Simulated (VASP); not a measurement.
# MgTe (F-43m) in VASP: further runs, part 2 of 2

VASP 6.6.1. Earlier steps stand in the parts before.

## 3. Relaxation of cell and atoms, PBE

This run uses another cell than the first one, of 34.46 Å³/atom, 1.021 times its volume.

File INCAR:

```
ALGO = Normal
EDIFF = 1E-7
EDIFFG = -0.005
ENCUT = 600
GGA = PE
IBRION = 2
ISIF = 3
ISMEAR = 0
LASPH = True
LCHARG = False
LREAL = False
LWAVE = False
NELM = 80
NSW = 90
PREC = Accurate
SIGMA = 0.03
```

File KPOINTS:

```
k-points
0
Gamma
  8 8 8
```

File POSCAR:

```
MgTe                                    
1.0
   -0.0000000000      3.2540964134      3.2540964134
    3.2540964134      0.0000000000      3.2540964134
    3.2540964134      3.2540964134      0.0000000000
  Mg              Te            
     1     1
Direct
     0.0000000000000000    0.0000000000000000    0.0000000000000000
     0.2500000000000000    0.2500000000000000    0.2500000000000000
```

Potentials or basis: VASP PAW PBE potentials, release 64 (Mg, Te).

On the command line:

```sh
> cat potpaw_PBE.64/Mg/POTCAR potpaw_PBE.64/Te/POTCAR > POTCAR
> mpirun -np 1 vasp_std > vasp.out
```

OUTCAR:

```text
EDIFF = 1E-7
   EDIFFG = -0.005
   ENCUT = 600
   GGA = PE
   IBRION = 2
   ISIF = 3
   ISMEAR = 0
   LASPH = True
   LREAL = False
   NELM = 80
   NSW = 90
   PREC = Accurate

 ion  position               nearest neighbor table
   1  0.000  0.000  0.000-   2 2.82   2 2.82   2 2.82   2 2.82
   2  0.250  0.250  0.250-   1 2.82   1 2.82   1 2.82   1 2.82

  LATTYP: Found a face centered cubic cell.
 ALAT       =     6.5081928268

  Lattice vectors:

 A1 = (   0.0000000000,   3.2540964134,   3.2540964134)
 A2 = (   3.2540964134,   0.0000000000,   3.2540964134)
 A3 = (   3.2540964134,   3.2540964134,   0.0000000000)

Analysis of symmetry for initial positions (statically):
=====================================================================
 Subroutine PRICEL returns:
 Original cell was already a primitive cell.

 Routine SETGRP: Setting up the symmetry group for a
 face centered cubic supercell.

 Subroutine GETGRP returns: Found 24 space group operations
 (whereof 24 operations were pure point group operations)
 out of a pool of 48 trial point group operations.

The static configuration has the point symmetry T_d .

Analysis of symmetry for dynamics (positions and initial velocities):
=====================================================================
 Subroutine PRICEL returns:
 Original cell was already a primitive cell.

 Routine SETGRP: Setting up the symmetry group for a
 face centered cubic supercell.

 Subroutine GETGRP returns: Found 24 space group operations
 (whereof 24 operations were pure point group operations)
 out of a pool of 48 trial point group operations.

The dynamic configuration has the point symmetry T_d .

 Subroutine INISYM returns: Found 24 space group operations
 (whereof 24 operations are pure point group operations),
 and found     1 'primitive' translations

----------------------------------------------------------------------------------------

                                     Primitive cell

  volume of cell :      68.9162

[... 115 lines left out ...]
   AEXX    =    0.0000 exact exchange contribution
   IVDW    =     0    specifies the selected vdW correction
   LEPSILON=     F    determine dielectric tensor
   LRPA    =     F    only Hartree local field effects (RPA)
 conjugate gradient relaxation of ions
 non-spin polarized calculation
 Gauss-broadening in eV      SIGMA  =   0.03
  energy-cutoff  :      600.00
  volume of cell :       68.92
 maximum number of plane-waves:      2332
 NGX is ok and might be reduce to    40
   NGX = 19   NGY = 19   NGZ = 19

 number of electron       7.9999999 magnetization

 Free energy of the ion-electron system (eV)
  ---------------------------------------------------
  ext. energy  EPLUGINS =         0.00000000
  ---------------------------------------------------
  free energy    TOTEN  =        -6.40403543 eV

  energy without entropy =       -6.40403543  energy(sigma->0) =       -6.40403543

 E-fermi :   1.8579     XC(G=0):  -7.7660

 val. band max:        1.7275486461   @ k =   0.0000   0.0000   0.0000
 cond. band min:       4.0482875694   @ k =   0.0000   0.0000   0.0000
 fundamental gap:      2.3207389233
 Fermi energy:         1.8578567684

 k-point     1 :       0.0000    0.0000    0.0000
  band No.  band energies     occupation
      1      -8.3815      2.00000
      2       1.7275      2.00000
      3       1.7275      2.00000
      4       1.7275      2.00000
      5       4.0483      0.00000
      6       7.1465      0.00000
      7       7.1465      0.00000
      8       7.1465      0.00000
[... 243 lines left out ...]
 k-point    24 :      -0.3750    0.2500    0.1250
  band No.  band energies     occupation
      1      -7.7281      2.00000
      2      -1.1517      2.00000
      3       0.3075      2.00000
      4       0.9776      2.00000
      5       5.9932      0.00000
      6       6.5882      0.00000
      7       8.3347      0.00000
      8       8.8808      0.00000

 [... further k-points ...]

------------------------ aborting loop because EDIFF is reached ----------------------------------------

  FORCE on cell =-STRESS in cart. coord.  units (eV):
  Direction    XX          YY          ZZ          XY          YZ          ZX
  --------------------------------------------------------------------------------------
  -------------------------------------------------------------------------------------
  Total       -0.0027344     -0.0027344     -0.0027344      0.0000000     -0.0000000      0.0000000
  in kB       -0.0635688     -0.0635688     -0.0635688      0.0000000     -0.0000000      0.0000000
  external PRESSURE =      -0.0635688 kB  Pullay stress =       0.0000000 kB

 VOLUME and BASIS-vectors are now :
 -----------------------------------------------------------------------------
  energy-cutoff  :      600.00
  volume of cell :       68.92
      direct lattice vectors                 reciprocal lattice vectors
     0.000000000  3.254096413  3.254096413    -0.153652485  0.153652485  0.153652485
     3.254096413  0.000000000  3.254096413     0.153652485 -0.153652485  0.153652485
     3.254096413  3.254096413  0.000000000     0.153652485  0.153652485 -0.153652485

 POSITION                                       TOTAL-FORCE (eV/Angst)
 -----------------------------------------------------------------------------------
      0.00000      0.00000      0.00000        -0.000000     -0.000000     -0.000000
      1.62705      1.62705      1.62705         0.000000      0.000000      0.000000
 -----------------------------------------------------------------------------------
    total drift:                                0.000000      0.000000      0.000000

  FREE ENERGIE OF THE ION-ELECTRON SYSTEM (eV)
  ---------------------------------------------------
  free  energy   TOTEN  =        -6.4040354264 eV

  energy  without entropy=       -6.4040354264  energy(sigma->0) =       -6.40403543

 reached required accuracy - stopping structural energy minimisation
```

It took 37 s on 1 thread of AMD EPYC 7R43 (Zen 3), shared host; peak memory 0.2 GiB.

Results:

* Free energy: -6.4040 eV
* Pressure after relaxing: 0.0 GPa
* Band gap on the k mesh: 2.32 eV, direct

Final structure:
```yaml
crystal:
  lattice:
    - [0.00000, 3.25410, 3.25410]
    - [3.25410, 0.00000, 3.25410]
    - [3.25410, 3.25410, 0.00000]
  atoms:
    - { symbol: Mg, position: [0.00000, 0.00000, 0.00000] }
    - { symbol: Te, position: [0.25000, 0.25000, 0.25000] }
```

Caveat: the relaxation stopped at its first step, so nothing moved; spin-orbit coupling is left out, which moves the levels of the heavy elements.

## 4. Relaxation of cell and atoms, r2SCAN

File INCAR:

```
ALGO = Normal
EDIFF = 1E-6
EDIFFG = -0.01
ENCUT = 600
IBRION = 2
ISIF = 3
ISMEAR = 0
LASPH = T
LCHARG = F
LMIXTAU = T
LREAL = F
LWAVE = F
METAGGA = R2SCAN
NELM = 80
NSW = 90
PREC = Accurate
SIGMA = 0.03
```

KPOINTS is that of step 3.

File POSCAR:

```
MgTe
1.0
    0.0000000000      3.2319988200      3.2319988200
    3.2319988200      0.0000000000      3.2319988200
    3.2319988200      3.2319988200      0.0000000000
Mg Te
1 1
Direct
    0.0000000000      0.0000000000      0.0000000000
    0.2500000000      0.2500000000      0.2500000000
```

On the command line:

```sh
> cat potpaw_PBE.64/Mg/POTCAR potpaw_PBE.64/Te/POTCAR > POTCAR
> mpirun -np 1 vasp_std > vasp.out
```

Run time: 2.6 min. Hardware: 1 thread of AMD EPYC 7R13 (Zen 3), shared host; peak memory 0.23 GiB.

It converged, with:

```
Free energy                            : -31.6799 eV
Relaxed volume                         : 33.70 Å³/atom
Relaxed cell                           : a = 4.568 Å, b = 4.568 Å, c = 4.568 Å, α = 60.00°, β = 60.00°, γ = 60.00°
Space group after relaxing (to 0.05 Å) : F-43m (No. 216)
Energy gained by relaxing              : 0.0 meV/atom
Ionic steps                            : 2
Pressure after relaxing                : 0.0 GPa
Band gap on the k mesh                 : 3.10 eV, direct
```

Final structure:
```
Mg Te
1.0
     0.00000    3.22991    3.22991
     3.22991    0.00000    3.22991
     3.22991    3.22991    0.00000
Mg Te
1 1
Direct
  0.00000 0.00000 0.00000
  0.25000 0.25000 0.25000
```

Levels at points of the mesh, in eV from the valence-band top:
| k point | band 1 | band 2 | band 3 | band 4 | band 5 | band 6 | band 7 | band 8 |
| --- | --- | --- | --- | --- | --- | --- | --- | --- |
| (0.00, 0.00, 0.00) | -10.50 | 0.00 | 0.00 | 0.00 | 3.10 | 5.98 | 5.98 | 5.98 |
| (0.50, 0.00, 0.00) | -9.88 | -3.25 | -0.43 | -0.43 | 3.81 | 6.01 | 6.01 | 7.88 |
| (0.50, 0.50, 0.00) | -9.66 | -3.05 | -1.20 | -1.20 | 3.22 | 4.03 | 10.48 | 10.48 |

Caveat: the PAW data sets were made with another functional, which shifts forces and pressure a little; spin-orbit coupling is left out, which moves the levels of the heavy elements.
